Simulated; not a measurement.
All numbers below come from DFT PBE, scalar-relativistic, plane waves, PAW. Settings of the last relaxation (12-atom cell): 420 eV, 12×12×4 k points, Gaussian smearing of 0.10 eV, no spin polarisation.

Formation energies are uncorrected and count from the elements' standard states at the same level.

**Question.** Find a candidate tetragonal metal that holds N and 2 more elements, with a formation energy near −1.59 eV/atom and about 9 Å³ per atom, in a cell of 12 atoms. Its symmetry should be P4/mmm (No. 123).

**Answer.** Ti5AlN6, space group P4/mmm (No. 123). Around Ti on a site of symmetry 4mm lie 6 N at 2.09–2.17 Å, 8 Ti at 2.94–2.98 Å and 4 Al at 3.02 Å; Ti on a second site of symmetry 4mm is surrounded by 6 N at 2.11–2.19 Å; Al has 6 N at 2.04–2.11 Å, 4 Al at 2.98 Å and 8 Ti at 3.02 Å; N on a site of symmetry 4mm has 6 Ti at 2.09–2.11 Å; 4 more sites not described.

```
Ti Al N
1.0
     2.98051    0.00000    0.00000
     0.00000    2.98051    0.00000
     0.00000    0.00000   12.73424
Ti Al N
5 1 6
Direct
  0.00000 0.00000 0.67020
  0.50000 0.50000 0.83169
  0.00000 0.00000 0.00000
  0.50000 0.50000 0.16831
  0.00000 0.00000 0.32980
  0.50000 0.50000 0.50000
  0.00000 0.00000 0.83418
  0.50000 0.50000 0.00000
  0.00000 0.00000 0.16582
  0.50000 0.50000 0.34014
  0.00000 0.00000 0.50000
  0.50000 0.50000 0.65986
```

| Item | Value |
| --- | --- |
| Volume per atom | 9.43 Å³ |
| Density | 5.14 g/cm³ |
| Formation energy | −1.59 eV/atom |
| Gap on the 12×12×4 mesh of the 12-atom cell | 0 eV (a metal) |

The cell was found from a structure generator's guess, not taken from experiment. The answer needn't be unique; the calculation gave this one.

A structure relaxed within its symmetry needn't be a true minimum.

Wall times with 12 atoms in the input, where recorded: PBE single point, 2.1 min; PBE cell relaxation (2 runs), 6.3 to 10 min each. They ran on one thread of Intel Xeon at 2.5 GHz (Skylake/Cascade Lake). Launch command: `dft run input.yaml --threads 1 --pin off --max-ram 2560MiB --backend cpu --events-out ev --progress --plain --runs-dir out`. Each time covers all that its run computed. The hosts were shared with other jobs. The program was a development build.
